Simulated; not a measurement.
**The perfect (8,0) C nanotube**

Wanted: the relaxed geometry and the bands of the (8,0) C nanotube.

Method: DFT PBE, plane waves, PAW; relaxation of a wire's period, in the first sound run; inputs show where later runs differ.

### Step 1. Starting point

The cell holds 32 atoms: 32 C. Cell: a = 13.063 Å, b = 13.063 Å, c = 4.260 Å, α = 90.0°, β = 90.0°, γ = 90.0°. Vacuum lies along a and b. The structure's axis is c.

### Step 2. The relaxed wire

Band widths follow the bond lengths, so the wire is relaxed first. The atoms and the third cell vector are free; the box across stays fixed as vacuum. A Fermi-Dirac smearing is set since the result may be a metal. The pressure printed is a third of the stress's trace over the whole box, vacuum included; only the stress along the axis is relaxed.

input.yaml

```yaml
crystal:
  lattice:
    - [13.063, 0.0, 0.0]
    - [0.0, 13.063, 0.0]
    - [0.0, 0.0, 4.26]
  atoms:
    - { symbol: C, position: [0.260277119, 0.500003684, 0.0] }
    - { symbol: C, position: [0.330491404, 0.669515964, 0.0] }
    - { symbol: C, position: [0.330491404, 0.330491404, 0.0] }
    - { symbol: C, position: [0.500003684, 0.73973025, 0.0] }
    - { symbol: C, position: [0.500003684, 0.260277119, 0.0] }
    - { symbol: C, position: [0.669515964, 0.669515964, 0.0] }
    - { symbol: C, position: [0.669515964, 0.330491404, 0.0] }
    - { symbol: C, position: [0.73973025, 0.500003684, 0.0] }
    - { symbol: C, position: [0.260277119, 0.500003684, 0.333333333] }
    - { symbol: C, position: [0.330491404, 0.669515964, 0.333333333] }
    - { symbol: C, position: [0.330491404, 0.330491404, 0.333333333] }
    - { symbol: C, position: [0.500003684, 0.73973025, 0.333333333] }
    - { symbol: C, position: [0.500003684, 0.260277119, 0.333333333] }
    - { symbol: C, position: [0.669515964, 0.669515964, 0.333333333] }
    - { symbol: C, position: [0.669515964, 0.330491404, 0.333333333] }
    - { symbol: C, position: [0.73973025, 0.500003684, 0.333333333] }
    - { symbol: C, position: [0.278525217, 0.591743069, 0.5] }
    - { symbol: C, position: [0.278525217, 0.408264299, 0.5] }
    - { symbol: C, position: [0.408264299, 0.721482151, 0.5] }
    - { symbol: C, position: [0.408264299, 0.278525217, 0.5] }
    - { symbol: C, position: [0.591743069, 0.721482151, 0.5] }
    - { symbol: C, position: [0.591743069, 0.278525217, 0.5] }
    - { symbol: C, position: [0.721482151, 0.591743069, 0.5] }
    - { symbol: C, position: [0.721482151, 0.408264299, 0.5] }
    - { symbol: C, position: [0.278525217, 0.591743069, 0.833333333] }
    - { symbol: C, position: [0.278525217, 0.408264299, 0.833333333] }
    - { symbol: C, position: [0.408264299, 0.721482151, 0.833333333] }
    - { symbol: C, position: [0.408264299, 0.278525217, 0.833333333] }
    - { symbol: C, position: [0.591743069, 0.721482151, 0.833333333] }
    - { symbol: C, position: [0.591743069, 0.278525217, 0.833333333] }
    - { symbol: C, position: [0.721482151, 0.591743069, 0.833333333] }
    - { symbol: C, position: [0.721482151, 0.408264299, 0.833333333] }
kpoints:
  mp_grid: { grid: [1, 1, 19] }
scf:
  occupations: { method: fermi_dirac, width: 0.05 }
hamiltonian:
  xc: pbe
relax:
  cell: { fix: [a, b, alpha, beta, gamma] }
  max_steps: 45
  f_tol: 0.03
```

The run is started by

```console
$ dft run input.yaml --threads 4 --pin off --max-ram 16384MiB --backend cpu --events-out ev --progress --plain --runs-dir out
```

Numbers of over 12 decimals in the logs are rounded to 6 here.

What it wrote:

```text
Engine: dft, aarch64-unknown-linux-gnu
Pseudopotentials: kind: paw
Pseudopotential: C, paw, valence charge 4, recommended cutoff 420 eV (normal), C.paw
Functional definition: PBE
  parameter kappa = 0.804
  parameter beta = 0.066725
  exchange = pbe_x(kappa = kappa, mu = beta*pi^2/3)
  correlation = pbe_c(beta = beta)
Crystal: 32 atoms, lattice volume = 726.935 Å³
Basis set: ecut = 420 eV, 14159 PW (Γ), exchange–correlation on 180×180×60 points (8 copies of the dense FFT grid, shifted against one another)
Bands: 96, of which v1, the nominal top of the filled ones, is band 64 counted from 1 (63 counted from 0)
Symmetry: 16 space group operations
Space group: P4/mmm (ITA 123), of the structure as read, at distance tolerance 9.0e-5 Å
k-points: 10 of 19
Non-local potential: C, projectors of the file, l = 0: 2, l = 1: 2, l = 2: 1
PAW form: soft (Blöchl's): semilocal exchange-correlation on the pseudo side does not see the compensation charge
PAW one-centre angular grid: C, 110 points (default); XC on 64 Gauss nodes
Initial density: superposition of atomic densities (neutral atoms: chi_scale 0, normalization atom), corrected by the library's trained network
Initial wavefunctions: pseudopotential atomic-orbital guess
Functional: x = pbe(κ = 0.804, μ = 0.219515), c = pbe(β = 0.066725)
SCF iter   1: F=—  HF=-8023.439823 eV  |F-HF|=—  |Δ(HF+E_count)|=         —  Δρ=3.05e-3  dr2=4.60e-2  ethr=1.77e-3  ⟨swp⟩=13.0  Hψ=6830  notcnv=0  defer=107
preconditioner: auto → Resta (q_TF=auto, 2.043 Å⁻¹)  ε∞=2.2  [insulator: Δε(μ)=0.568 eV  Ē_g=14.292 eV  σ=0.050 eV  W_gap=0.99  n_scr=110 (ndim 8)  ℏωp=15.6 eV  f_vac=0.583  D(μ)=0.03/eV (n_scr^D=0)  ε∞_Penn≈2.2  vacuum switching on, ρ_ref=1.5e-2 e/Å³]
SCF iter   2: F=—  HF=-8023.462562 eV  |F-HF|=—  |Δ(HF+E_count)|=   2.27e-2  Δρ=1.64e-3  dr2=1.35e-2  ethr=3.60e-5  ⟨swp⟩=2.0  Hψ=1443  notcnv=0  defer=177
SCF iter   3: F=—  HF=-8023.471062 eV  |F-HF|=—  |Δ(HF+E_count)|=   8.50e-3  Δρ=2.27e-4  dr2=7.29e-4  ethr=1.05e-5  ⟨swp⟩=3.2  Hψ=1332  notcnv=0  defer=177
SCF iter   4: F=—  HF=-8023.471030 eV  |F-HF|=—  |Δ(HF+E_count)|=   3.20e-5  Δρ=8.50e-5  dr2=3.21e-5  ethr=5.69e-7  ⟨swp⟩=2.0  Hψ=1222  notcnv=0  defer=177
SCF iter   5: F=—  HF=-8023.471074 eV  |F-HF|=—  |Δ(HF+E_count)|=   4.48e-5  Δρ=2.11e-5  dr2=3.10e-6  ethr=2.51e-8  ⟨swp⟩=2.0  Hψ=1466  notcnv=0  defer=183
SCF iter   6: F=—  HF=-8023.471073 eV  |F-HF|=—  |Δ(HF+E_count)|=   1.07e-6  Δρ=6.76e-6  dr2=3.06e-7  ethr=2.42e-9  ⟨swp⟩=2.0  Hψ=1256  notcnv=0  defer=183
SCF iter   7: F=-8023.471073 eV  HF=-8023.471073 eV  |F-HF|=3.76e-8  |Δ(HF+E_count)|=   6.09e-8  Δρ=2.90e-6  dr2=6.37e-8  ethr=7.81e-11  ⟨swp⟩=4.6  Hψ=2992  notcnv=0
SCF 1 converged in 7 iterations: F = -8023.471073 eV  dr2 = 6.37e-8
  greatest PAW one-centre occupation: 0.676 electrons in one spin orbital (limit 2), on the C atom at site 15 (counted from 0), in its partial waves of l = 0
relax step   1: F+E_penalty+E_count = -8023.47107315 eV  Δ(F+E_penalty+E_count) = +0.000e0 eV  max|allowed force component| = 4.821e-1 eV/Å  Δτ_max = 0.0000 Å  P = +2.979 GPa  Ω = 726.935 Å³  fix = [a, b, alpha, beta, gamma]  reactions: a +3.677, b +3.677 GPa  (7 SCF iters, dr2 threshold 1.00e-7 eV, accepted)
Crystal: 32 atoms, lattice volume = 727.181 Å³
Basis set: ecut = 420 eV, 14167 PW (Γ), exchange–correlation on 180×180×60 points (8 copies of the dense FFT grid, shifted against one another)
Initial density: handed on by an earlier stage of this run
Initial wavefunctions: those handed on with the density
iter 1 solved again at ethr=4.22e-4 eV; its pass at ethr=3.10e-3 eV (dr2=5.41e-1 eV) is discarded
SCF iter   1: F=—  HF=-8023.892646 eV  |F-HF|=—  |Δ(HF+E_count)|=         —  Δρ=9.14e-3  dr2=5.27e-1  ethr=4.22e-4  ⟨swp⟩=5.7  Hψ=4062  notcnv=0  defer=1
preconditioner: auto → Resta (q_TF=auto, 2.042 Å⁻¹)  ε∞=2.2  [insulator: Δε(μ)=0.527 eV  Ē_g=14.055 eV  σ=0.050 eV  W_gap=0.99  n_scr=110 (ndim 8)  ℏωp=15.6 eV  f_vac=0.579  D(μ)=0.04/eV (n_scr^D=0)  ε∞_Penn≈2.2  vacuum switching on, ρ_ref=1.4e-2 e/Å³]
SCF iter   2: F=—  HF=-8023.745399 eV  |F-HF|=—  |Δ(HF+E_count)|=   1.47e-1  Δρ=3.42e-3  dr2=3.76e-2  ethr=4.12e-4  ⟨swp⟩=3.5  Hψ=1762  notcnv=0  defer=18
SCF iter   3: F=—  HF=-8023.737544 eV  |F-HF|=—  |Δ(HF+E_count)|=   7.85e-3  Δρ=1.15e-3  dr2=5.29e-3  ethr=2.94e-5  ⟨swp⟩=2.7  Hψ=1500  notcnv=0  defer=22
SCF iter   4: F=—  HF=-8023.736535 eV  |F-HF|=—  |Δ(HF+E_count)|=   1.01e-3  Δρ=7.83e-5  dr2=4.38e-5  ethr=4.13e-6  ⟨swp⟩=2.5  Hψ=1371  notcnv=0  defer=22
SCF iter   5: F=—  HF=-8023.736478 eV  |F-HF|=—  |Δ(HF+E_count)|=   5.68e-5  Δρ=1.52e-5  dr2=2.49e-6  ethr=2.50e-9  ⟨swp⟩=5.0  Hψ=3426  notcnv=0
SCF iter   6: F=-8023.736477 eV  HF=-8023.736478 eV  |F-HF|=5.08e-7  |Δ(HF+E_count)|=   2.98e-7  Δρ=8.18e-6  dr2=6.39e-7  ethr=1.95e-9  ⟨swp⟩=2.1  Hψ=3073  notcnv=0
SCF 2 converged in 6 iterations: F = -8023.736477 eV  dr2 = 6.39e-7
  greatest PAW one-centre occupation: 0.672 electrons in one spin orbital (limit 2), on the C atom at site 12 (counted from 0), in its partial waves of l = 0
relax step   2: F+E_penalty+E_count = -8023.73647740 eV  Δ(F+E_penalty+E_count) = -2.654e-1 eV  max|allowed force component| = 3.169e-1 eV/Å  Δτ_max = 0.0379 Å  P = +0.959 GPa  Ω = 727.181 Å³  energy of the carried Pulay correction = -3.226e-4 eV  fix = [a, b, alpha, beta, gamma]  reactions: a +1.136, b +1.136 GPa  (6 SCF iters, dr2 threshold 3.20e-6 eV, accepted)
Crystal: 32 atoms, lattice volume = 728.039 Å³
Basis set: ecut = 420 eV, 14199 PW (Γ), exchange–correlation on 180×180×60 points (8 copies of the dense FFT grid, shifted against one another)
iter 1 solved again at ethr=6.66e-5 eV; its pass at ethr=3.10e-3 eV (dr2=8.53e-2 eV) is discarded
SCF iter   1: F=—  HF=-8023.801488 eV  |F-HF|=—  |Δ(HF+E_count)|=         —  Δρ=3.74e-3  dr2=9.03e-2  ethr=6.66e-5  ⟨swp⟩=3.5  Hψ=3705  notcnv=0
preconditioner: auto → Resta (q_TF=auto, 2.042 Å⁻¹)  ε∞=2.2  [insulator: Δε(μ)=0.562 eV  Ē_g=14.045 eV  σ=0.050 eV  W_gap=0.99  n_scr=110 (ndim 8)  ℏωp=15.6 eV  f_vac=0.577  D(μ)=0.03/eV (n_scr^D=0)  ε∞_Penn≈2.2  vacuum switching on, ρ_ref=1.4e-2 e/Å³]
SCF iter   2: F=—  HF=-8023.775712 eV  |F-HF|=—  |Δ(HF+E_count)|=   2.58e-2  Δρ=1.41e-3  dr2=6.71e-3  ethr=6.66e-5  ⟨swp⟩=2.6  Hψ=1657  notcnv=0
SCF iter   3: F=—  HF=-8023.774149 eV  |F-HF|=—  |Δ(HF+E_count)|=   1.56e-3  Δρ=4.49e-4  dr2=8.49e-4  ethr=5.24e-6  ⟨swp⟩=2.7  Hψ=1474  notcnv=0
SCF iter   4: F=—  HF=-8023.773836 eV  |F-HF|=—  |Δ(HF+E_count)|=   3.13e-4  Δρ=3.07e-5  dr2=7.35e-6  ethr=6.63e-7  ⟨swp⟩=2.2  Hψ=1336  notcnv=0
[...]
Initial wavefunctions: pseudopotential atomic-orbital guess (no wavefunctions were taken with the density)
iter 1 solved again at ethr=4.21e-7 eV; its pass at ethr=3.10e-3 eV (dr2=5.39e-4 eV) is discarded
SCF iter   1: F=—  HF=-8023.777018 eV  |F-HF|=—  |Δ(HF+E_count)|=         —  Δρ=8.13e-6  dr2=1.29e-7  ethr=4.21e-7  ⟨swp⟩=9.6  Hψ=10356  notcnv=0  defer=6
eigensolver tolerance schedule: the retry pair's looser diagonalisation over-reported the residual by 4191.73 of it (diagonalisation noise at 1.32 of the residual, at the tolerance the schedule requests for it); recorded, not acted on — ethr = c·dr2/N_el stays at c = 1.0e-1
preconditioner: auto → Resta (q_TF=auto, 2.042 Å⁻¹)  ε∞=2.2  [insulator: Δε(μ)=0.583 eV  Ē_g=14.083 eV  σ=0.050 eV  W_gap=0.99  n_scr=110 (ndim 8)  ℏωp=15.6 eV  f_vac=0.576  D(μ)=0.02/eV (n_scr^D=0)  ε∞_Penn≈2.2  vacuum switching on, ρ_ref=1.4e-2 e/Å³]
SCF iter   2: F=—  HF=-8023.776881 eV  |F-HF|=—  |Δ(HF+E_count)|=   1.37e-4  Δρ=4.16e-6  dr2=3.05e-8  ethr=1.00e-10  ⟨swp⟩=3.8  Hψ=2443  notcnv=0  defer=7
SCF iter   3: F=—  HF=-8023.776887 eV  |F-HF|=—  |Δ(HF+E_count)|=   6.26e-6  Δρ=1.31e-6  dr2=6.82e-9  ethr=2.39e-11  ⟨swp⟩=3.3  Hψ=1499  notcnv=0  defer=7
SCF iter   4: F=—  HF=-8023.776889 eV  |F-HF|=—  |Δ(HF+E_count)|=   1.04e-6  Δρ=2.22e-7  dr2=3.66e-10  ethr=5.33e-12  ⟨swp⟩=2.9  Hψ=1694  notcnv=0  defer=7
SCF iter   5: F=-8023.776889 eV  HF=-8023.776889 eV  |F-HF|=5.68e-9  |Δ(HF+E_count)|=   1.22e-8  Δρ=9.98e-8  dr2=4.46e-11  ethr=1.00e-12  ⟨swp⟩=4.0  Hψ=2801  notcnv=0
SCF 5 converged in 5 iterations: F = -8023.776889 eV  dr2 = 4.46e-11
relax step   5: F+E_penalty+E_count = -8023.77688855 eV  Δ(F+E_penalty+E_count) = -1.306e-3 eV  max|allowed force component| = 4.374e-3 eV/Å  Δτ_max = 0.0000 Å  P = -0.002 GPa  Ω = 728.098 Å³  fix = [a, b, alpha, beta, gamma]  reactions: a -0.003, b -0.003 GPa  stress off target by 1.75e-3 GPa on what of the cell is left free  SCF on the basis re-selected at this cell (its energy is not comparable with the rows above)  (5 SCF iters)
basis re-selected at this cell: Δ(F+E_penalty+E_count) = -1.306e-3 eV, ΔP = +0.005 GPa vs the last step (what re-selecting the basis moved, of the pressure what is left beyond the Pulay correction that the steps carried, after the strain that the cell walked since its last selection, with what the two solves' SCF thresholds leave and, on support functions, any second-order correction that the steps lacked; it is no m [...]
SCF converged after 5 iterations
Free energy (F): -8023.776889 eV
Harris-Foulkes:  -8023.776889 eV  (|F-HF|=5.68e-9)
Internal energy: -8023.776483 eV  (E = F + TS)
E sigma→0 (E₀):  -8023.776686 eV
Entropy (-TS):   -0.000405 eV (-0.013 meV/atom)
Fermi energy:    -0.069078 eV
--- Per-component energies (eV) ---
  E_band       = -1162.738270
  E_kinetic    = 2901.733343
  E_local      = -26051.413656  (includes V_loc(G=0)·N_el)
  E_nonlocal   = 871.933236
  E_hartree    = 11614.122857
  E_xc         = -1532.274782
  E_vxc        = -1896.750080  (∫ρ·V_xc dr)
  E_paw        = -3178.019780  (= ΣΔE_a)
  E_vpaw       = -216.487162  (= ΣTr[D̂ρ^β])
  E_aug_tail   = 0.000236  (compensation charges beyond the density's cutoff)
  E_ewald      = 7350.142062
  E_smearing   = -0.000405  (= −TS)
  E_closure    = 0.000000  (closes the sum)
  Σ components = -8023.776889   (vs F -8023.776889, Δ=0.00e0)
--- Forces (eV/Å), atoms counted from 1 ---
  atom   1  C     -0.00013132     0.00000000    -0.00433039
  atom   2  C     -0.00016827     0.00016827    -0.00437446
  atom   3  C     -0.00016827    -0.00016827    -0.00437446
  atom   4  C      0.00000000     0.00013132    -0.00433039
  atom   5  C      0.00000000    -0.00013132    -0.00433039
  atom   6  C      0.00016827     0.00016827    -0.00437446
  atom   7  C      0.00016827    -0.00016827    -0.00437446
  atom   8  C      0.00013132    -0.00000000    -0.00433039
  atom   9  C     -0.00013132     0.00000000     0.00433039
  atom  10  C     -0.00016827     0.00016827     0.00437446
  atom  11  C     -0.00016827    -0.00016827     0.00437446
  atom  12  C     -0.00000000     0.00013132     0.00433039
  atom  13  C     -0.00000000    -0.00013132     0.00433039
  atom  14  C      0.00016827     0.00016827     0.00437446
  atom  15  C      0.00016827    -0.00016827     0.00437446
  atom  16  C      0.00013132    -0.00000000     0.00433039
  atom  17  C     -0.00038126    -0.00010862    -0.00386283
  atom  18  C     -0.00038126     0.00010862    -0.00386283
  atom  19  C      0.00010862     0.00038126    -0.00386283
  atom  20  C      0.00010862    -0.00038126    -0.00386283
  atom  21  C     -0.00010862     0.00038126    -0.00386283
  atom  22  C     -0.00010862    -0.00038126    -0.00386283
  atom  23  C      0.00038126    -0.00010862    -0.00386283
  atom  24  C      0.00038126     0.00010862    -0.00386283
  atom  25  C     -0.00038126    -0.00010862     0.00386283
  atom  26  C     -0.00038126     0.00010862     0.00386283
  atom  27  C      0.00010862     0.00038126     0.00386283
  atom  28  C      0.00010862    -0.00038126     0.00386283
  atom  29  C     -0.00010862     0.00038126     0.00386283
  atom  30  C     -0.00010862    -0.00038126     0.00386283
  atom  31  C      0.00038126    -0.00010862     0.00386283
  atom  32  C      0.00038126     0.00010862     0.00386283
  max |Σ_I F_I| component: 8.67e-19 eV/Å
--- Stress (GPa, compression-positive) ---
       -0.003194       0.000000      -0.000000
        0.000000      -0.003194      -0.000000
       -0.000000      -0.000000       0.001753
  P = ⅓ Tr σ = -0.0015 GPa (-0.015 kbar)
--- Relaxed structure (4 steps of the walk, 4 accepted, 1 SCFs on fresh bases) ---
  F+E_penalty+E_count = -8023.77688855 eV   max|allowed force component| = 4.374e-3 eV/Å   (the final SCF, on the basis selected at the relaxed cell)
  cell:  # Å, volume = 728.0977 Å³
    - [13.063, 0, 0]
    - [0, 13.063, 0]
    - [0, 0, 4.266815]
  atoms:
    - { symbol: C, position: [0.256180, 0.500000, 0.000624701] }
    - { symbol: C, position: [0.327589, 0.672411, 0.000629911] }
    - { symbol: C, position: [0.327589, 0.327589, 0.000629911] }
    - { symbol: C, position: [0.500000, 0.743820, 0.000624701] }
    - { symbol: C, position: [0.500000, 0.256180, 0.000624701] }
    - { symbol: C, position: [0.672411, 0.672411, 0.000629911] }
    - { symbol: C, position: [0.672411, 0.327589, 0.000629911] }
    - { symbol: C, position: [0.743820, 0.500000, 0.000624701] }
    - { symbol: C, position: [0.256180, 0.500000, 0.332709] }
    - { symbol: C, position: [0.327589, 0.672411, 0.332703] }
    - { symbol: C, position: [0.327589, 0.327589, 0.332703] }
    - { symbol: C, position: [0.500000, 0.743820, 0.332709] }
    - { symbol: C, position: [0.500000, 0.256180, 0.332709] }
    - { symbol: C, position: [0.672411, 0.672411, 0.332703] }
    - { symbol: C, position: [0.672411, 0.327589, 0.332703] }
    - { symbol: C, position: [0.743820, 0.500000, 0.332709] }
    - { symbol: C, position: [0.274735, 0.593309, 0.500626] }
    - { symbol: C, position: [0.274735, 0.406691, 0.500626] }
    - { symbol: C, position: [0.406691, 0.725265, 0.500626] }
    - { symbol: C, position: [0.406691, 0.274735, 0.500626] }
    - { symbol: C, position: [0.593309, 0.725265, 0.500626] }
    - { symbol: C, position: [0.593309, 0.274735, 0.500626] }
    - { symbol: C, position: [0.725265, 0.593309, 0.500626] }
    - { symbol: C, position: [0.725265, 0.406691, 0.500626] }
    - { symbol: C, position: [0.274735, 0.593309, 0.832708] }
    - { symbol: C, position: [0.274735, 0.406691, 0.832708] }
    - { symbol: C, position: [0.406691, 0.725265, 0.832708] }
    - { symbol: C, position: [0.406691, 0.274735, 0.832708] }
    - { symbol: C, position: [0.593309, 0.725265, 0.832708] }
    - { symbol: C, position: [0.593309, 0.274735, 0.832708] }
    - { symbol: C, position: [0.725265, 0.593309, 0.832708] }
    - { symbol: C, position: [0.725265, 0.406691, 0.832708] }
```

The job ended after 62 s (4 threads of Arm Neoverse V1, shared host; peak memory 2.1 GiB).

The steps of the relaxation:

```tsv
step	energy less that of the first step (eV)	largest force component (eV/Å)	pressure (GPa)	volume (Å³)
1	0.0000	0.4821	2.98	726.93
2	-0.2654	0.3169	0.96	727.18
3	-0.3028	0.1095	0.01	728.04
4	-0.3045	0.0043	-0.01	728.10
5*	-0.3058	0.0044	0.00	728.10
```

Relaxation steps marked * repeat the geometry before them on a plane-wave basis chosen anew for their cell, so energy and pressure can jump there.

The run keeps the 16 symmetry operations that it works with, so distortions that break them were not tested.

```tsv
cell as run	before	after	change
c (Å)	4.260	4.267	+0.2 %
```

The atoms that moved most (Å, along periodic axes as changes of fractional coordinates times the final cell, across vacuum about the mean position):

```tsv
atom	dx	dy	dz	length
C23	0.049	0.020	0.003	0.054
C21	0.020	0.049	0.003	0.054
C29	0.020	0.049	-0.003	0.054
C31	0.049	0.020	-0.003	0.054
C19	-0.020	0.049	0.003	0.054
C24	0.049	-0.020	0.003	0.054
C27	-0.020	0.049	-0.003	0.054
C32	0.049	-0.020	-0.003	0.054
```

Numbers from this step:

```
energy at zero smearing    : -8023.7767 eV
cell length along the wire : 4.267 Å
```

The cell's length comes to 4.267 Å with spin left out.

(Part 1 of 3 ends here.)

[Logs are printed without paths, hosts, clocks, repeated set-up lines and the standing remarks that a program may print on its own settings, such as how far it seeks lower states.]

[Hosts, paths, dates, database ids (printed as entryN), source tags and the programs' standing remarks are cut or masked in the printed files.]
